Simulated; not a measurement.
Input

```yaml
crystal:
  lattice:
    - [2.6853653918, 0.0, 0.0]
    - [-1.3426826959, 2.3255946477, 0.0]
    - [0.0, 0.0, 4.477419565]
  atoms:
    - { symbol: Pd, position: [0.3333333333, 0.6666666667, 0.25], spin: 0.368 }
    - { symbol: Pd, position: [0.6666666667, 0.3333333333, 0.75], spin: 0.368 }
hamiltonian:
  xc: rpbe
  pseudopotentials:
    kind: paw
    paw:
      Pd: "pseudopotentials/Pd.paw"
basis:
  ecutwfc: 420
  fft_grid_basis: typed
kpoints:
  mp_grid: { grid: [15, 15, 8], shift: [0, 0, 0] }
magnetization:
  spin_polarized: true
scf:
  occupations: { method: fermi_dirac, width: 0.05 }
  lower_state_search: "off"
output:
  stress: true
```

and its output:

```
Engine: dft, aarch64-unknown-linux-gnu
Pseudopotentials: kind: paw
Pseudopotential: Pd, paw, valence charge 18, recommended cutoff 420 eV (normal) 
Functional definition: RPBE
  parameter kappa = 0.804
  parameter beta = 0.06672455060314922
  exchange = rpbe_x(kappa = kappa, mu = beta*pi^2/3)
  correlation = pbe_c(beta = beta)
Crystal: 2 atoms, lattice volume = 27.962 Å³
Basis set: ecut = 420 eV, 549 PW (Γ)
Bands: 23, of which v1, the nominal top of the filled ones, is band 18 counted from 1 (17 counted from 0)
Symmetry: 24 space group operations
Space group: P63/mmc (ITA 194), of the structure as read, at distance tolerance 3.0e-5 Å
Magnetic group: BNS 194.263 (UNI 1493), of the structure as read, at distance tolerance 3.0e-5 Å
k-points: 135 of 1800
Non-local potential: Pd, projectors of the file, l = 0: 2, l = 1: 2, l = 2: 2, l = 3: 1
PAW form: soft (Blöchl's): semilocal exchange-correlation on the pseudo side does not see the compensation charge
PAW frozen core: Pd, regenerated for the run's functional, and the local potential with it (the file was generated under x = pbe(κ = 0.804, μ = 0.2195149727645171), c = pbe(β = 0.06672455060314922))
PAW one-centre angular grid: Pd, 590 points (default); XC on 64 Gauss nodes
Initial density: superposition of atomic densities (chi_scale 0.1, normalization cell)
Starting moments: Σ|m| = 0.736 μB on 2 of 2 sites
Initial wavefunctions: pseudopotential atomic-orbital guess
Functional: x = rpbe, c = pbe(β = 0.06672455060314922)
SCF iter   1: F=—  HF=-13962.293434 eV  |F-HF|=—  |Δ(HF+E_count)|=         —  Δρ=7.71e-2 (↑7.71e-2 ↓6.76e-2)  dr2=5.64e0  dr2_m=1.53e-2  M=0.536 μB ∫|m|=0.542 μB  β_m=0.30  ethr=3.10e-3  ⟨swp⟩=5.3  Hψ=27061  notcnv=0
spin=Collinear: Kerker preconditioning applied to the charge; magnetization (m = ρ↑ − ρ↓) channel mixes plain (no charge-response kernel on spin).
SCF iter   2: F=—  HF=-13961.343802 eV  |F-HF|=—  |Δ(HF+E_count)|=   9.50e-1  Δρ=4.67e-2 (↑4.67e-2 ↓4.18e-2)  dr2=2.08e0  dr2_m=7.06e-3  M=0.533 μB ∫|m|=0.546 μB  β_m=0.30  ethr=3.10e-3  ⟨swp⟩=2.6  Hψ=12163  notcnv=0  defer=98
SCF iter   3: F=—  HF=-13960.829832 eV  |F-HF|=—  |Δ(HF+E_count)|=   5.14e-1  Δρ=1.63e-2 (↑1.28e-2 ↓1.63e-2)  dr2=8.60e-2  dr2_m=2.89e-3  M=0.537 μB ∫|m|=0.556 μB  β_m=0.30  ethr=3.10e-3  ⟨swp⟩=2.2  Hψ=10131  notcnv=0  defer=98
SCF iter   4: F=—  HF=-13960.841848 eV  |F-HF|=—  |Δ(HF+E_count)|=   1.20e-2  Δρ=3.94e-3 (↑3.94e-3 ↓3.82e-3)  dr2=6.85e-3  dr2_m=1.81e-3  M=0.527 μB ∫|m|=0.549 μB  β_m=0.30  ethr=2.39e-4  ⟨swp⟩=2.0  Hψ=13929  notcnv=0  defer=118
SCF iter   5: F=—  HF=-13960.843744 eV  |F-HF|=—  |Δ(HF+E_count)|=   1.90e-3  Δρ=2.80e-3 (↑2.80e-3 ↓2.43e-3)  dr2=1.03e-3  dr2_m=1.08e-3  M=0.520 μB ∫|m|=0.545 μB  β_m=0.30  ethr=1.90e-5  ⟨swp⟩=2.2  Hψ=8644  notcnv=0  defer=118
SCF iter   6: F=—  HF=-13960.844522 eV  |F-HF|=—  |Δ(HF+E_count)|=   7.78e-4  Δρ=1.72e-3 (↑1.72e-3 ↓1.61e-3)  dr2=7.19e-5  dr2_m=6.76e-4  M=0.514 μB ∫|m|=0.541 μB  β_m=0.30  ethr=2.85e-6  ⟨swp⟩=2.0  Hψ=10177  notcnv=0  defer=118
SCF iter   7: F=—  HF=-13960.844657 eV  |F-HF|=—  |Δ(HF+E_count)|=   1.35e-4  Δρ=1.33e-3 (↑1.33e-3 ↓1.33e-3)  dr2=2.55e-5  dr2_m=4.36e-4  M=0.509 μB ∫|m|=0.537 μB  β_m=0.30  ethr=2.00e-7  ⟨swp⟩=1.8  Hψ=7316  notcnv=0  defer=118
SCF iter   8: F=—  HF=-13960.844732 eV  |F-HF|=—  |Δ(HF+E_count)|=   7.50e-5  Δρ=1.06e-3 (↑1.05e-3 ↓1.06e-3)  dr2=1.58e-6  dr2_m=2.85e-4  M=0.505 μB ∫|m|=0.533 μB  β_m=0.30  ethr=7.09e-8  ⟨swp⟩=2.4  Hψ=11282  notcnv=0  defer=118
Mixer restart at iter 8: flushing history
spin-set hold released at iteration 8 (site moments contracting): the magnetisation degrees of freedom join the quasi-Newton model from the next iteration; the mixer history was flushed
SCF iter   9: F=—  HF=-13960.844791 eV  |F-HF|=—  |Δ(HF+E_count)|=   5.91e-5  Δρ=9.02e-4 (↑8.66e-4 ↓9.02e-4)  dr2=9.43e-7  dr2_m=2.00e-4  M=0.500 μB ∫|m|=0.530 μB  β_m=0.48  ethr=4.38e-9  ⟨swp⟩=2.0  Hψ=10742  notcnv=0  defer=118
SCF iter  10: F=—  HF=-13960.844897 eV  |F-HF|=—  |Δ(HF+E_count)|=   1.06e-4  Δρ=4.37e-4 (↑4.37e-4 ↓4.22e-4)  dr2=5.44e-7  dr2_m=4.67e-5  M=0.483 μB ∫|m|=0.514 μB  β_m=0.80  ethr=2.62e-9  ⟨swp⟩=2.0  Hψ=11104  notcnv=0  defer=118
SCF iter  11: F=—  HF=-13960.844952 eV  |F-HF|=—  |Δ(HF+E_count)|=   5.47e-5  Δρ=2.47e-4 (↑1.83e-4 ↓2.47e-4)  dr2=1.28e-6  dr2_m=1.17e-5  M=0.457 μB ∫|m|=0.487 μB  β_m=0.91  ethr=1.51e-9  ⟨swp⟩=2.8  Hψ=12262  notcnv=0  defer=118
SCF iter  12: F=—  HF=-13960.844984 eV  |F-HF|=—  |Δ(HF+E_count)|=   3.23e-5  Δρ=1.24e-4 (↑1.24e-4 ↓7.43e-5)  dr2=1.26e-6  dr2_m=2.24e-6  M=0.429 μB ∫|m|=0.456 μB  β_m=0.92  ethr=1.51e-9  ⟨swp⟩=3.1  Hψ=13127  notcnv=0  defer=118
SCF iter  13: F=—  HF=-13960.844991 eV  |F-HF|=—  |Δ(HF+E_count)|=   6.28e-6  Δρ=4.50e-5 (↑1.75e-5 ↓4.50e-5)  dr2=2.03e-7  dr2_m=2.14e-7  M=0.413 μB ∫|m|=0.439 μB  β_m=0.96  ethr=1.51e-9  ⟨swp⟩=2.6  Hψ=11682  notcnv=0  defer=118
iter 14 did not close the SCF: its close was put off for a magnetic moment that had not settled (scf_convergence_deferred on its scf_iter line)
SCF iter  14: F=-13960.844991 eV  HF=-13960.844991 eV  |F-HF|=1.05e-9  |Δ(HF+E_count)|=   6.07e-7  Δρ=3.99e-6 (↑2.50e-6 ↓3.99e-6)  dr2=6.70e-9  dr2_m=5.83e-10  M=0.406 μB ∫|m|=0.432 μB  β_m=0.98  ethr=2.78e-10  ⟨swp⟩=4.0  Hψ=19939  notcnv=0
iter 15 did not close the SCF: its close was put off for a magnetic moment that had not settled (scf_convergence_deferred on its scf_iter line)
SCF iter  15: F=-13960.844991 eV  HF=-13960.844991 eV  |F-HF|=4.37e-11  |Δ(HF+E_count)|=  7.82e-10  Δρ=1.38e-6 (↑1.09e-6 ↓1.38e-6)  dr2=5.79e-10  dr2_m=2.06e-10  M=0.406 μB ∫|m|=0.432 μB  β_m=0.99  ethr=1.86e-11  ⟨swp⟩=1.2  Hψ=16861  notcnv=0
SCF iter  16: F=-13960.844991 eV  HF=-13960.844991 eV  |F-HF|=3.64e-12  |Δ(HF+E_count)|=  7.31e-10  Δρ=2.38e-7 (↑2.38e-7 ↓2.13e-7)  dr2=4.12e-11  dr2_m=2.44e-12  M=0.407 μB ∫|m|=0.432 μB  ethr=1.61e-12  ⟨swp⟩=1.0  Hψ=18033  notcnv=0
SCF 1 converged in 16 iterations: F = -13960.844991 eV  dr2 = 4.12e-11
SCF converged after 16 iterations
Magnetization: 0.4067 μB (18.2033 up, 17.7967 down)
Absolute magnetization: 0.4319 μB (∫|ρ↑−ρ↓|, with the PAW one-centre terms)
Spin contamination: 0.0009 ħ² per cell (⟨S²⟩ above its minimum at these occupations)
Per-site moments (μB) at R_I (Å): [(0.20862720258616624, 1.1077132241074135), (0.20862720258616635, 1.1077132241074135)]
Free energy (F): -13960.844991 eV
Harris-Foulkes:  -13960.844991 eV  (|F-HF|=3.64e-12)
Internal energy: -13960.809041 eV  (E = F + TS)
E sigma→0 (E₀):  -13960.827016 eV
Entropy (-TS):   -0.035950 eV (-17.975 meV/atom)
Fermi energy:    21.400624 eV
--- Per-component energies (eV) ---
  E_band       = -222.738473
  E_kinetic    = 1031.727910
  E_local      = -3349.395156  (includes V_loc(G=0)·N_el)
  E_nonlocal   = 432.581434
  E_hartree    = 1373.072237
  E_xc         = -339.491583
  E_vxc        = -425.593698  (∫ρ·V_xc dr)
  E_paw        = -7516.004345  (= ΣΔE_a)
  E_vpaw       = -658.203659  (= ΣTr[D̂ρ^β])
  E_aug_tail   = 0.000438  (compensation charges beyond the density's cutoff)
  E_ewald      = -5593.082293
  E_core_change = -0.217683  (= ΣΔE_core)
  E_smearing   = -0.035950  (= −TS)
  E_closure    = 0.000000  (closes the sum)
  Σ components = -13960.844991   (vs F -13960.844991, Δ=0.00e0)
--- Stress (GPa, compression-positive) ---
       26.041695       0.000000      -0.000000
        0.000000      26.041695      -0.000000
       -0.000000      -0.000000      25.918831
  P = ⅓ Tr σ = 26.0007 GPa (260.007 kbar)
```

The RPBE equation of state behind this (2 atoms in its input) took 6.9 s on 2 threads of Arm Neoverse V2. The host was shared, so the time is rough. The program was a development build.
